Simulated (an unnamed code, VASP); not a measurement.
One calculation of HfC, two programs

```
CELL_PARAMETERS angstrom
3.23544 0.00000 0.00000
-1.61772 2.80197 0.00000
0.00000 0.00000 2.91446
ATOMIC_POSITIONS crystal
Hf 0.66667 0.33333 0.00000
C 0.33333 0.66667 0.50000
```

Alike in both runs: functional PBE; k mesh 18 × 18 × 18; occupations gaussian, width 0.1 eV; no spin polarisation.

The unnamed code relaxed the structure, and its values are those at the end. VASP's run is a single point on that final structure, the one shown.

|  | VASP | unnamed code |
| --- | --- | --- |
| version | VASP 6.6.1 | unnamed code |
| potentials or method | VASP PAW PBE potentials, release 64 (Hf_pv, C) | scalar-relativistic, plane waves, PAW |
| plane-wave cutoff (eV) | 520 | 420 |
| valence electrons in the cell | 14 | 30 |

|  | VASP | unnamed code | unnamed code less VASP |
| --- | --- | --- | --- |
| gap on the k mesh at the Fermi level (eV) | none | none | - |
| pressure (GPa) | -0.8 | 0.0 | +0.84 |

A gap of «none» marks a metal or a gap that the smearing closes. The two sets of potentials don't hold the same shells in valence.

The runs have no spin-orbit coupling, so splittings on Hf are missing.

Cost of the runs:

- unnamed code: 80 s of wall time on 1 thread of an Arm Neoverse V1, started by `dft run input.yaml --threads 1 --pin off --max-ram 2560MiB --backend cpu --events-out ev --progress --plain --runs-dir out`.

Each time is that of a single run on a host shared with other jobs, which can slow it. The unnamed code's time covers its whole relaxation, of 4 steps. The unnamed code was a development build. These times show the scale of the cost.
